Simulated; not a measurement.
**HfGe3: competing structures**

These are results of DFT PBE, scalar-relativistic, plane waves, PAW, not measurements. All cells share a 420 eV cutoff and Γ-centred k meshes spaced at most about 0.3 Å⁻¹ (about 0.25 or finer for metals, 2π included). No spin polarisation.

Formation energies are uncorrected and refer to the elements' standard structures at the same level.

All energies are static (0 K, no zero-point motion). Only the structures computed here compete, so a lower one can exist. Spin–orbit coupling, which can matter for Hf, is left out.

Invented guesses were relaxed alike, and ends that match in structure were merged. ΔE counts from the first row. Coordination counts Ge atoms around Hf (those within 1.25 times the shortest such distance or 1.15 times the sum of covalent radii, 1.27 where that leaves under three; a plus sign parts nearer from farther groups). The ends were matched against large subsets of the Crystallography Open Database and the Materials Project, so a missing match doesn't prove that a structure is unreported.

| # | reached from | type and space group | atoms | Å³/atom | coordination | ΔE (meV/atom) | gap on mesh (eV) | in databases |
| --- | --- | --- | --- | --- | --- | --- | --- | --- |
| 1 | Ni3Sb type (Pmmn) | Pmmn (No. 59) | 8 | 18.4 | Hf 12 | 0 | 0.00 | no match |
| 2 | Ni3Sn (D0_19) type (P6_3/mmc) | Ni3Sn (D0_19), P6_3/mmc (No. 194) | 8 | 18.6 | Hf 12 | 72 | 0.00 | no match |
| 3 | Zr3Al type (Pm-3m) | Cu3Au (L1_2), Pm-3m (No. 221) | 4 | 18.4 | Hf 12 | 104 | 0.00 | no match |
| 4 | YH3 type (P6_3/mmc) | P6_3/mmc (No. 194) | 8 | 20.8 | Hf 5+6 | 228 | 0.00 | no match |
| 5 | Mg3Cd type (Fm-3m) | BiF3 (D0_3), Fm-3m (No. 225) | 4 | 19.5 | Hf 8+6 | 340 | 0.00 | no match |
| 6 | random cell | ReO3, Pm-3m (No. 221) | 4 | 35.1 | Hf 6 | 731 | 0.00 | no match |
| 7 | random cell | P6/mmm (No. 191) | 4 | 25.5 | Hf 2 | 979 | 0.00 | no match |

The lowest: Space group Pmmn (No. 59), orthorhombic, a = 5.152 Å, b = 5.575 Å, c = 5.133 Å. Hf is surrounded by 8 Ge at 2.79–2.99 Å and 4 Ge at 3.21 Å; Ge on a site of symmetry m is surrounded by 1 Ge at 2.65 Å, 5 Ge at 2.85–2.93 Å, 2 Hf at 2.92–2.99 Å, 2 Hf at 3.21 Å and 2 Ge at 3.27 Å; around Ge on a site of symmetry mm2 lie 4 Hf at 2.79–2.82 Å, 4 Ge at 2.87–2.91 Å and 4 Ge at 3.27 Å. Its energy over the elements is −0.15 eV/atom. It lies below the elements, which doesn't yet make it stable against other compounds or structures. An observed structure of this formula, if there is one, may be missing.

```xyz
8
Lattice="5.1523 0.0000 0.0000 0.0000 5.5751 0.0000 0.0000 0.0000 5.1328" Properties=species:S:1:pos:R:3 pbc="T T T"
Hf    0.0000    0.0000    3.1337
Hf    2.5761    2.7875    1.9991
Ge    0.0000    1.4630    0.6067
Ge    0.0000    4.1121    0.6067
Ge    2.5761    4.2505    4.5261
Ge    2.5761    1.3246    4.5261
Ge    2.5761    0.0000    1.9855
Ge    0.0000    2.7875    3.1473
```

The second: Space group P6_3/mmc (No. 194), hexagonal, a = 5.745 Å, c = 5.218 Å. Around Hf lie 6 Ge at 2.87 Å and 6 Ge at 3.07 Å; Ge has 4 Ge at 2.82–2.93 Å, 2 Hf at 2.87 Å, 2 Hf at 3.07 Å and 4 Ge at 3.11 Å. Counting Ge atoms around Hf, the first and the second both have Hf 12. Cells relaxed within their symmetry can be saddle points. Some candidate types were left out of the draw beforehand, so a known form may be missing.
